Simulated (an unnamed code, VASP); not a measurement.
ZnS in VASP and in the unnamed code

File INCAR:

```
  PREC = Accurate
  ENCUT = 600
  EDIFF = 1E-6
  ISMEAR = 0
  SIGMA = 0.0101
  LREAL = F
  LASPH = T
  NELM = 60
  ALGO = Fast
  ISIF = 3
  LWAVE = F
  LCHARG = F
  GGA = PS
  IBRION = 2
  NSW = 80
  EDIFFG = -0.03
```

The input KPOINTS:

```
regular mesh
0
Gamma
  10 10 10
```

File POSCAR:

```
ZnS
1.0
    3.2787670000      0.0000000000      0.0000000000
    0.0000000000      3.2787670000      0.0000000000
    0.0000000000      0.0000000000      3.2787670000
S Zn
1 1
Direct
    0.0000000000      0.0000000000      0.0000000000
    0.5000000000      0.5000000000      0.5000000000
```

Input for the unnamed code:

```yaml
crystal:
  lattice:
    - [3.278767, 0.0, 0.0]
    - [0.0, 3.278767, 0.0]
    - [0.0, 0.0, 3.278767]
  atoms:
    - { symbol: S, position: [0.0, 0.0, 0.0] }
    - { symbol: Zn, position: [0.5, 0.5, 0.5] }
  symmetry: { tolerance: 0.0003 }
kpoints:
  mp_grid: { grid: [10, 10, 10], shift: [0, 0, 0] }
magnetization:
  spin_polarized: false
scf:
  occupations: { method: gaussian, width: 0.0101 }
  lower_state_search: "off"
hamiltonian:
  pseudopotentials: { kind: paw }
  xc: pbesol
basis:
  ecutwfc: 420
  fft_grid_basis: typed
relax:
  max_steps: 60
  cell: { p_target: 0.0 }
  f_tol: 0.03
output:
  forces: true
  stress: true
  eigenvalues: true
  bader: true
  populations: true
  elf: true
  write_potential: true
  volumetric_format: npy
  dos:
    e_range: [-12, 8]
    de: 0.05
    projected: { site_lists: { S: [S], Zn: [Zn] } }
checkpoint:
  read: saved_state
```

Alike in both runs: task relaxation of cell and atoms; functional PBEsol; k mesh 10 × 10 × 10; occupations gaussian, width 0.0101 eV; no spin polarisation.

|  | VASP | unnamed code |
| --- | --- | --- |
| version | VASP 6.6.1 | unnamed code |
| potentials or method | VASP PAW PBE potentials, release 64 (S, Zn) | PAW plane waves |
| plane-wave cutoff (eV) | 600 | 420 |
| valence electrons in the cell | 18 | 18 |

|  | VASP | unnamed code | unnamed code less VASP |
| --- | --- | --- | --- |
| relaxed volume (Å³/atom) | 15.43 | 15.36 | -0.061 |
| relaxed cell length with the largest relative difference (Å) | 3.136 | 3.132 | -0.0042 |
| energy change over the relaxation (meV/atom) | -69 | -72 | -2.4 |

Caveats: the PAW data sets were made with another functional, which shifts forces and pressure a little (VASP).

Time and hardware:

- unnamed code: 8.1 s of wall time on 2 threads of an Intel Xeon 6975P-C (Granite Rapids), started by `dft run input.yaml --threads 2 --pin off --max-ram 3584MiB --backend cpu --events-out ev --progress --plain --runs-dir out`.

Each time is that of a single run on a host shared with other jobs, which can slow it. The unnamed code's time covers its whole relaxation, of 5 steps. The unnamed code was a development build. These times show the scale of the cost.
